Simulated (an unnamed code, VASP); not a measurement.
## YbH3 in VASP and in the unnamed code

```xyz
4
Lattice="0.0000 2.5010 2.5010 2.5010 0.0000 2.5010 2.5010 2.5010 0.0000" Properties=species:S:1:pos:R:3 pbc="T T T"
Yb    0.0000    0.0000    0.0000
H     2.5010    2.5010    2.5010
H     1.2505    1.2505    1.2505
H     3.7515    3.7515    3.7515
```

Alike in both runs: task single point; functional PBEsol; k mesh 10 × 10 × 10; occupations gaussian, width 0.05 eV; no spin polarisation.

```csv
,VASP,unnamed code
version,VASP 6.6.1,unnamed code
potentials or method,"VASP PAW PBE potentials, release 64 (Yb, H)","scalar-relativistic, plane waves, PAW"
plane-wave cutoff (eV),520,420
valence electrons in the cell,27,27
```

```csv
,VASP,unnamed code,unnamed code less VASP
gap on the k mesh at the Fermi level (eV),none,none,-
pressure (GPa),-0.3,0.0,+0.26
```

A gap of «none» marks a metal or a gap that the smearing closes.

Caveats: the PAW data sets were made with another functional, which shifts forces and pressure a little (VASP); without U or exact exchange the f levels are misplaced, which can close gaps and shift moments and volumes. The runs have no spin-orbit coupling, so splittings on Yb are missing. Spin polarisation is off, so any magnetic state and its effect on volume and gap are missing.
